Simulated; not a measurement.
**Charge transition levels of Ba started on a Si site in β-Si3N4 (first site at 0.232, 0.406, 0.417 in fractions of the cell)**

Supercell of 42 atoms (a = 7.625 Å, b = 7.625 Å, c = 8.731 Å, α = 90.00°, β = 90.00°, γ = 120.00°), the single k point (¼, ¼, ¼) without its symmetry partners, the program with PAW and plane waves, without spin–orbit coupling. Each charge state was relaxed with PBEsol; other functionals are single points on PBEsol atoms; where several starts ran, each row takes the lowest. The valence top and gap of the host come from its small cell on a dense mesh, with the band extrema sought between the mesh points, lined up by the mean potential. Energies hold the monopole and alignment terms (assumed dielectric constant 8) and put the Fermi level at the host's valence top.

PBEsol (host gap 4.19 eV):

```tsv
charge	energy less that of q = +1 (eV)	moment (μB)	nearest atoms to the placed atom or the middle of the vacant sites (Å)
+1	0.000	1.0	N 2.41, N 2.41, N 2.45, N 2.71
0	0.120	0 (no spin)	N 2.36, N 2.36, N 2.42, N 2.55
−1	1.822	1.0	N 2.29, N 2.32, N 2.33, N 2.45
−2	3.664	0 (no spin)	N 2.35, N 2.35, N 2.39, N 2.46
```

(1) Where do the PBEsol transition levels lie? A level (q/q′) is [E(q′) − E(q)]/(q − q′).

HSE06 (host gap 5.76 eV):

| charge | energy less that of q = +1 (eV) | moment (μB) | nearest atoms to the placed atom or the middle of the vacant sites (Å) |
| --- | --- | --- | --- |
| +1 | 0.000 | 1.0 | N 2.41, N 2.41, N 2.45, N 2.71 |
| −1 | 3.470 | 1.0 | N 2.29, N 2.32, N 2.33, N 2.45 |
| −2 | 6.116 | 0 (no spin) | N 2.35, N 2.35, N 2.39, N 2.46 |

(2) Where do the HSE06 transition levels lie? A level (q/q′) is [E(q′) − E(q)]/(q − q′).

A level within a few tenths of an eV of an edge may be shallow, or near the edge only because that functional's gap is too small. A cell of this size at one k point can't place a shallow carrier.

Semilocal functionals tend to spread a hole or an electron that a hybrid traps, and a hybrid on PBEsol atoms lacks the distortion that traps it.

The alignment term reaches 0.70 eV here, and the levels are uncertain by a good part of that.

Results:

(1) Among the charges computed, from the valence top: (+1/0) at 0.12 eV; (0/−1) at 1.70 eV; (−1/−2) at 1.84 eV.

(2) Among the charges computed, from the valence top: (+1/−1) at 1.73 eV, across charges that are missing here (it is a level only if those are never the lowest); (−1/−2) at 2.65 eV.

Ba behaves as a deep double acceptor: both functionals put (−1/−2) somewhat below the middle of their own gap, and among the computed charges −2 is lowest for Fermi levels above it. This follows from valence, as Ba supplies two electrons where Si supplies four, leaving the neutral defect with two holes, probably in N 2p states around the site. Levels this far from the valence top rule out efficient p-type doping by this defect. The higher HSE06 value, 2.65 eV against 1.84 eV, probably reflects a lower valence top and a more strongly bound hole.

The listed Ba–N distances are short for Ba–N bonds, as expected for a large ion squeezed into a Si site. They shrink from +1 to −1, consistent with filled N 2p holes strengthening the attraction to Ba²⁺, but lengthen slightly at −2, so charge alone doesn't set them. Two holes on N could favour a triplet in the neutral state, which would raise (0/−1) towards or past (−1/−2), so a stability window for −1 isn't established.

Wall times, where recorded: PBEsol single point (5 runs), 1.1 to 6.9 s each on 7 to 8 threads, plus one NVIDIA GB300 GPU for one of the runs; HSE06 single point (7 runs), 32 to 98 s each on 2 to 7 threads; PBEsol relaxation (4 runs, 42 atoms), 27 s to 2.2 min each on 7 threads. They ran on 2 to 8 threads of Arm Neoverse V2 (where recorded), plus one NVIDIA GB300 GPU for one of the runs. Launch command of the longest: `dft run in.yaml --threads 7 --pin off --max-ram 13300MiB --runs-dir r --events-out ev --progress --plain`. Each time covers all that its run computed. Some machines were shared, and the program was a development build.
